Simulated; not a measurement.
Here is an unrelaxed guess for Na₃HfO.

```yaml
crystal:
  lattice:
    - [4.17539, 0.00000, 0.00000]
    - [0.00000, 2.99480, 3.00547]
    - [0.00000, -2.99480, 3.00547]
  atoms:
    - { symbol: Na, position: [0.00000, 0.53341, 0.02870] }
    - { symbol: Na, position: [0.00000, 0.02870, 0.53341] }
    - { symbol: Na, position: [0.50000, 0.03430, 0.03430] }
    - { symbol: Hf, position: [0.50000, 0.51195, 0.51195] }
    - { symbol: O, position: [0.00000, 0.99964, 0.99964] }
```

Computed with an electronic-structure code, DFT PBE, scalar-relativistic, plane waves, PAW. Plane waves to 420 eV, a k mesh through Γ of 4×4×4 on the computed 5-atom cell and Gaussian smearing (0.10 eV); no spin polarisation.

Energies over the elements count from the elements' standard structures at the same level (O₂ as a molecule), with no fitted energy shifts.

Problem. How far from equilibrium is it?

Solution. The pressure is 23.8 GPa (the mean over three directions, positive in compression), the largest force is 1.85 eV/Å, and the energy is +0.66 eV/atom against the elements. The shortest distance is 1.98 Å.

Problem. Is it a good guess?

Solution. A rough one: relaxing gains about 0.39 eV/atom (the start's value is from the coarse mesh, so the gain is rough) in 14 ionic steps and ends at +0.27 eV/atom on the finer mesh. The symmetry goes from Amm2 (No. 38) to Pm-3m (No. 221). The end has the antiperovskite type. The volume per atom grows by 42.6 %, from 15.0 to 21.4 Å³. The shortest distance goes from 1.98 Å (Na–O) to 2.38 Å (Na–O). Conventional cell: a = 4.750 Å. Na is surrounded by 2 O at 2.38 Å, 4 Hf at 3.36 Å and 8 Na at 3.36 Å; around Hf lie 12 Na at 3.36 Å; O has 6 Na at 2.38 Å.

The last run used an 8×8×8 mesh for its 5-atom cell and Gaussian smearing of 0.10 eV. These runs have no spin–orbit coupling, which can matter for Hf. The cell is a metal run without spin; a magnetic state may lie lower. The relaxation can't lower the symmetry of the start, and the grade says only how near the guess is to its own end. Symmetry constrained the relaxation, so the result can be a saddle point. Another cell of Na3HfO relaxed alike, in P6/mmm, lies 0.76 eV/atom lower, so this cell isn't the stable form at this level.

Wall-clock times with 5 atoms in the input, where recorded: PBE single point, 6 s; PBE cell relaxation (3 runs), 30 to 74 s each. They ran on one thread of Arm Neoverse V1. Launch command: `dft run input.yaml --threads 1 --pin off --max-ram 2560MiB --backend cpu --events-out ev --progress --plain --runs-dir out`. The times give a sense of scale, and aren't a controlled comparison. The hosts were shared, so the times are rough. The program was a development build.
